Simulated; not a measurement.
**GaSO3: settings compared**

Run with:

```bash
dft run input.yaml --threads 1 --pin off --max-ram 2560MiB --backend cpu --events-out ev --progress --plain --runs-dir out
```

Input:

```yaml
crystal:
  lattice:
    - [4.269143, 0.0, 0.0]
    - [0.0, 5.053793, 0.0]
    - [-1.697451, 0.0, 5.827479]
  atoms:
    - { symbol: Ga, position: [0.6458, 0.25, 0.2806] }
    - { symbol: Ga, position: [0.3542, 0.75, 0.7194] }
    - { symbol: S, position: [0.0857, 0.75, 0.1756] }
    - { symbol: S, position: [0.9143, 0.25, 0.8244] }
    - { symbol: O, position: [0.7408, 0.75, 0.1409] }
    - { symbol: O, position: [0.2592, 0.25, 0.8591] }
    - { symbol: O, position: [0.1996, 0.527, 0.3269] }
    - { symbol: O, position: [0.8004, 0.027, 0.6731] }
    - { symbol: O, position: [0.8004, 0.473, 0.6731] }
    - { symbol: O, position: [0.1996, 0.973, 0.3269] }
  symmetry: { tolerance: 0.0003 }
kpoints:
  mp_grid: { grid: [5, 4, 3], shift: [0, 0, 0] }
magnetization:
  spin_polarized: false
scf:
  occupations: { method: fermi_dirac }
hamiltonian:
  pseudopotentials: { kind: paw }
  xc: pbe
basis:
  ecutwfc: 420
output:
  forces: true
  stress: true
  eigenvalues: true
  write_density: true
  write_potential: true
  elf: true
  volumetric_format: npy
```

Origin of the cell: a known structure type with other elements, at an estimated volume, so it need not be a known compound.

The smearing width isn't typed, so it takes its default of 0.1 eV.

Output of this run (shortened):

```
Pseudopotentials: kind: paw
Pseudopotential: Ga, paw, valence charge 13, recommended cutoff 420 eV (normal), Ga.paw
Pseudopotential: S, paw, valence charge 6, recommended cutoff 420 eV (normal), S.paw
Pseudopotential: O, paw, valence charge 6, recommended cutoff 420 eV (normal), O.paw
Functional definition: PBE
  exchange = pbe_x(kappa = kappa, mu = beta*pi^2/3)
  correlation = pbe_c(beta = beta)
Crystal: 10 atoms, lattice volume = 125.730 Å³
Basis set: ecut = 420 eV, 2451 PW (Γ), exchange–correlation on 60×72×90 points (8 copies of the dense FFT grid, shifted against one another)
Bands: 47, of which v1, the nominal top of the filled ones, is band 37 counted from 1 (36 counted from 0)
Symmetry: 4 space group operations
Space group: P21/m (ITA 11), of the structure as read, at distance tolerance 1.5e-3 Å
[… 7 lines left out …]
Initial density: superposition of atomic densities (neutral atoms: chi_scale 0, normalization atom), corrected by the library's trained network
Functional: x = pbe(κ = 0.804, μ = 0.219515), c = pbe(β = 0.066725)
SCF iter   1: F=—  HF=-12767.102684 eV  Δρ=7.12e-3  dr2=3.91e-2  defer=32
SCF iter   2: F=—  HF=-12767.095452 eV  Δρ=2.60e-3  dr2=9.30e-3  defer=32
SCF iter   3: F=—  HF=-12767.094746 eV  Δρ=1.44e-3  dr2=3.93e-3  defer=32
SCF iter   4: F=—  HF=-12767.093805 eV  Δρ=9.63e-4  dr2=7.66e-4  defer=32
SCF iter   5: F=—  HF=-12767.093606 eV  Δρ=3.03e-4  dr2=1.60e-4  defer=32
SCF iter   6: F=—  HF=-12767.093511 eV  Δρ=1.01e-4  dr2=1.32e-5  defer=32
SCF iter   7: F=—  HF=-12767.093341 eV  Δρ=2.96e-5  dr2=1.67e-6  defer=32
SCF iter   8: F=-12767.093341 eV  HF=-12767.093341 eV  Δρ=9.20e-6  dr2=9.75e-8
SCF 1 converged in 8 iterations: F = -12767.093341 eV  dr2 = 9.75e-8
SCF converged after 8 iterations
Free energy (F): -12767.093341 eV
Harris-Foulkes:  -12767.093341 eV  (|F-HF|=3.11e-8)
Internal energy: -12766.962542 eV  (E = F + TS)
E sigma→0 (E₀):  -12767.027942 eV
Entropy (-TS):   -0.130799 eV (-13.080 meV/atom)
Fermi energy:    6.558173 eV
--- Per-component energies (eV) ---
  E_band       = -262.400349
  E_kinetic    = 1530.074487
  E_local      = -6438.071193  (includes V_loc(G=0)·N_el)
  E_nonlocal   = 1195.723466
  E_hartree    = 2678.762314
  E_xc         = -777.369911
  E_vxc        = -858.318178  (∫ρ·V_xc dr)
  E_paw        = -6129.300583  (= ΣΔE_a)
  E_vpaw       = -1049.346144  (= ΣTr[D̂ρ^β])
  E_aug_tail   = 0.014548  (compensation charges beyond the density's cutoff)
  E_ewald      = -4826.795669
  E_smearing   = -0.130799  (= −TS)
  Σ components = -12767.093341   (vs F -12767.093341, Δ=0.00e0)
--- Forces (eV/Å), atoms counted from 1 ---
  atom   1  Ga    -0.296736     0.000000     0.065025
  atom   2  Ga     0.296736     0.000000    -0.065025
  atom   3  S      3.116558     0.000000    -3.129858
[… 2 lines left out …]
  atom   6  O      5.771845     0.000000     2.020884
  atom   7  O      1.730030    -4.438186     2.507201
  atom   8  O     -1.730030    -4.438186    -2.507201
  atom   9  O     -1.730030     4.438186    -2.507201
  atom  10  O      1.730030     4.438186     2.507201
  max |Σ_I F_I| component: 1.33e-15 eV/Å
--- Stress (GPa, compression-positive) ---
       23.525930       0.000000      11.157835
        0.000000      28.404745       0.000000
       11.157840       0.000000      10.705983
  P = ⅓ Tr σ = 20.8789 GPa (208.789 kbar)
```

The same input was run again with these changes:

1. `basis.ecutrho_ratio` default → 6; `hamiltonian.dispersion` default → d4
2. `scf.mixing.preconditioner` default → kerker_dos
3. `scf.occupations.method` fermi_dirac → tetrahedron; `scf.convergence.dr2_threshold` default → 0.0001
4. `total_charge` default → -1; `scf.initial_density.chi_scale` default → 0.1

| run | end | SCF iterations | P (GPa) | max force component (eV/Å) | gap on mesh (eV) | moment (μB) | ΔE(σ→0) (meV/atom) |
| --- | --- | --- | --- | --- | --- | --- | --- |
| base | converged | 8 | 20.88 | 5.772 | none | – | 0 |
| 1 | converged | 9 | 23.29 | 5.670 | none | – | – |
| 2 | converged | 10 | 20.88 | 5.772 | none | – | 0.00 |
| 3 | converged | 6 | 20.80 | 5.793 | none | – | -0.35 |
| 4 | converged | 11 | – | 5.603 | – | – | – |

Energies are compared only where functional, datasets, charge and starting cell are the same.

Caveats of the base run: no spin, though holes on the anions or broken bonds may carry moments; the given cell is far from equilibrium, with atoms too close or a volume far off; the k mesh is coarse if the cell is a metal.

Run 3: forces and stress under tetrahedra may miss the slope of the energy; the SCF threshold is loose for forces.
Run 4: charged cell with a uniform background, whose pressure depends on convention; no moments, though an odd count or open d shells may carry them.

The base run took 13 s of wall time on 1 CPU thread(s) of a shared host, from the program's own first density.
